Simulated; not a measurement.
# ScBi: the change of pressure with volume scale

All results are calculated. Periodic Kohn-Sham DFT of a crystal at fixed atoms, scaled to volume_scale times the given cell; pressure positive in compression, energy less spherical unpolarised free atoms, largest_vzz the field gradient of largest size among the nuclei.

The cell before it is scaled or strained (space group Fm-3m, No. 225):
```
CELL_PARAMETERS angstrom
0.00000 3.01540 3.01540
3.01540 0.00000 3.01540
3.01540 3.01540 0.00000
ATOMIC_POSITIONS crystal
Sc 0.00000 0.00000 0.00000
Bi 0.50000 0.50000 0.50000
```

Settings of every row: method frozen-core PAW; functional PBE; relativity scalar; k mesh 10x10x10; filling fermi-dirac; smearing width 0.05 eV; wave cutoff 420 eV; paw set soft_2.

Atom start moment: 0 on all atoms.

Limits: no spin-orbit coupling on heavy atoms; the cell comes from a prototype or a list of computed structures and needn't be the stable phase.

```
row  volume scale  V (Å³/atom)  pressure (GPa)
  1        0.9405       25.787           4.061
  2          0.98        26.87           1.216
  3             1       27.417          -0.014
  4          1.02       27.966               ?
  5          1.06       29.063          -3.014
```

Question: what pressure should row 4 give?

Worked fit of pressure. Take u = (V_r/V)^(2/3) − 1 with V_r = 27.144 Å³ an atom, which is twice the finite (Eulerian) strain; such expansions in the strain, on which the Birch-Murnaghan equation of state is built, carry the rest volume and the bulk modulus. The shown rows have u = 0.03478, 0.00679, -0.00665, -0.04452. Least squares give pressure = 0.5837 + 91.57 × u + 241.7 × u² GPa; a straight line predicts inner rows, each left out in turn, worse (root mean square 0.25 against 0.0012 GPa). The rows lie off it by 0.000, -0.001, 0.001, 0.000. The pressure vanishes at u = -0.0065, or V = 27.41 Å³ an atom, and there the bulk modulus at fixed shape and fractions is B = −V dP/dV = (2/3)(1 + u) dP/du = 58.6 GPa. The withheld row has u = -0.01969, so the fit gives 0.5837 + 91.57 × (-0.01969) + 241.7 × (-0.01969)² = -1.126 GPa.

The calculation gave -1.121 GPa. The fit lies 0.005 GPa (0.071 % of the column's range) below it; its largest miss of a shown row is 0.001 GPa.

Cost: 5 timed runs behind this (inputs of 2 atoms) took 3.4 to 14 s of wall time each (median 4.3 s), on one thread (processor not recorded). Launch command: `dft run input.yaml --threads 1 --pin off --max-ram 2048MiB --backend cpu --events-out ev --progress --plain --runs-dir out`. The program was a development build.
